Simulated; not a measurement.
The cell of Hf2NbN2 is invented: random cell by space group and Wyckoff sites (P-6m2, No. 187). The dimensions are guesses.

```yaml
crystal:
  lattice:
    - [4.22515, 0.00000, 0.00000]
    - [-2.11257, 3.65909, 0.00000]
    - [0.00000, 0.00000, 5.50143]
  atoms:
    - { symbol: Hf, position: [0.66667, 0.33333, 0.16861] }
    - { symbol: Hf, position: [0.66667, 0.33333, 0.83139] }
    - { symbol: Nb, position: [0.66667, 0.33333, 0.50000] }
    - { symbol: N, position: [0.00000, 0.00000, 0.29147] }
    - { symbol: N, position: [0.00000, 0.00000, 0.70853] }
```

Method: DFT PBE, scalar-relativistic, plane waves, PAW. Cutoff 420 eV, Gaussian smearing, Γ-centred meshes. Cell and atoms relax first on a coarse mesh and then on a finer one. In between, the cell is made exact in the group found at 0.06 Å. In metals the finer mesh still leaves noise of several meV/atom or more. The steps can't lower the symmetry of their start. No spin polarisation.

A guess keeps its type if space group and coordination stay and the shape of the cell changes little (axis ratios within about 15 %, angles within 6°); the volume may change.

**Question.** Does it keep its structure type, or change into something else?

**Answer.** It doesn't keep its type. The symmetry stays P-6m2 (No. 187). The volume per atom shrinks by 18.0 %, from 17.0 to 14.0 Å³. The shortest distance goes from 1.82 Å (Hf–Nb) to 2.23 Å (Nb–N). The ratio c/a of the conventional cell changes by a factor of 2.24. Counting neighbours within 15 % of an atom's shortest distance, the start has Hf 2, N 4, Nb 2 and the end Hf 3, N 6, Nb 6. In detail, at the end Hf has 3 N at 2.32 Å, 1 Nb at 2.91 Å and 7 Hf at 2.99–3.02 Å; Nb has 6 N at 2.23 Å and 2 Hf at 2.91 Å; N is surrounded by 3 Nb at 2.23 Å and 3 Hf at 2.32 Å.

```
CELL_PARAMETERS angstrom
3.02466 0.00000 0.00000
-1.51233 2.61944 0.00000
0.00000 0.00000 8.80766
ATOMIC_POSITIONS crystal
Hf 0.66667 0.33333 0.16977
Hf 0.66667 0.33333 0.83023
Nb 0.66667 0.33333 0.50000
N 0.00000 0.00000 0.34284
N 0.00000 0.00000 0.65716
```

The last run used a 12×12×4 mesh (in the run's order of axes) for its 5-atom cell and Gaussian smearing of 0.10 eV. Spin–orbit coupling, which can matter for Hf, is left out. The cell is a metal run without spin; a magnetic state may lie lower. A structure relaxed within its symmetry needn't be a true minimum. Another cell of Hf2NbN2 relaxed alike, in Cmcm, lies 0.35 eV/atom lower, so this cell isn't the stable form at this level.

Wall time of the runs, where recorded: PBE single point (2 runs, 5 atoms), 8.3 to 22 s each; PBE cell relaxation (3 runs, 5 to 10 atoms), 1.8 to 12 min each. They ran on one thread of Intel Xeon at 2.7 GHz. Launch command: `dft run input.yaml --threads 1 --pin off --max-ram 2560MiB --backend cpu --events-out ev --progress --plain --runs-dir out`. This isn't a like-for-like benchmark. The hosts were shared with other jobs. The program was a development build.
